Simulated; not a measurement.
Which arrangement of a defect in cubic perovskite KNbO3 is lowest?

Calculated with an electronic-structure code (density functional theory, PAW, plane waves); no spin–orbit coupling unless a column names it. Supercell K8Mg2Nb6O24, charge 0, a = 7.973 Å, b = 7.973 Å, c = 7.973 Å, α = 90.00°, β = 90.00°, γ = 90.00°, the single k point (¼, ¼, ¼) without its symmetry partners. All starts hold the same atoms, so total energies compare directly. Each was relaxed with PBEsol in a fixed cell; other functionals are single points on PBEsol atoms.

Starts (places in fractions of the cell):
- start 1: Mg started on a Nb site and Mg started on a Nb site, 5.64 Å apart on the ideal sites at (0.250, 0.250, 0.250; 0.250, 0.750, 0.750)
- start 2: Mg started on a Nb site and Mg started on a Nb site, 3.99 Å apart on the ideal sites at (0.250, 0.250, 0.250; 0.250, 0.250, 0.750)
- start 3: Mg started on a Nb site and Mg started on a Nb site, 6.90 Å apart on the ideal sites at (0.250, 0.250, 0.250; 0.750, 0.750, 0.750)

Problem. Which start is likely to end lowest, and by about how much?

Solution. PBEsol: start 1, by 0.02 eV over the next; r²SCAN: start 1, by 0.02 eV over the next.

```tsv
start	PBEsol energy above the lowest (eV)	r²SCAN energy above the lowest (eV)	moment (μB; PBEsol, r²SCAN)	nearest atoms at the end (Å)
start 1	0.00	0.00	6.0; 6.0	O 2.04, O 2.05, O 2.05, O 2.05
start 2	0.28	0.14	6.0; 4.0 (absolute 6.7)	O 1.99, O 1.99, O 2.05, O 2.05
start 3	0.02	0.02	6.0; 6.0	O 2.04, O 2.04, O 2.04, O 2.04
```

The functionals agree on the lowest. The two lowest structures lie within 0.02 eV by r²SCAN, inside the errors of such a cell. In start 2 the two lie half a cell apart, so each meets a partner on both sides.

Nearest atoms count from the first placed atom, else from the first vacant site. Each end is a point of small forces, not tested as a minimum, and a lower structure may exist that no start reached. The ideal cubic host may itself distort, and open points of one kind can be equal by symmetry.

Timing: 6 timed runs behind this (inputs of 40 atoms) took 6.2 s to 4.2 min of wall time each (median 81 s), on 7 to 8 threads of Arm Neoverse V2, plus one NVIDIA GB200 GPU for one of the runs. Among them: r2SCAN single point (3 runs), 6.2 s to 4.2 min each on 7 to 8 threads, plus one NVIDIA GB200 GPU for one of the runs; PBEsol relaxation (2 runs), 77 to 85 s each on 7 threads. The times give a sense of scale, and aren't a controlled comparison. The machines were shared with other jobs. The program was a development build.
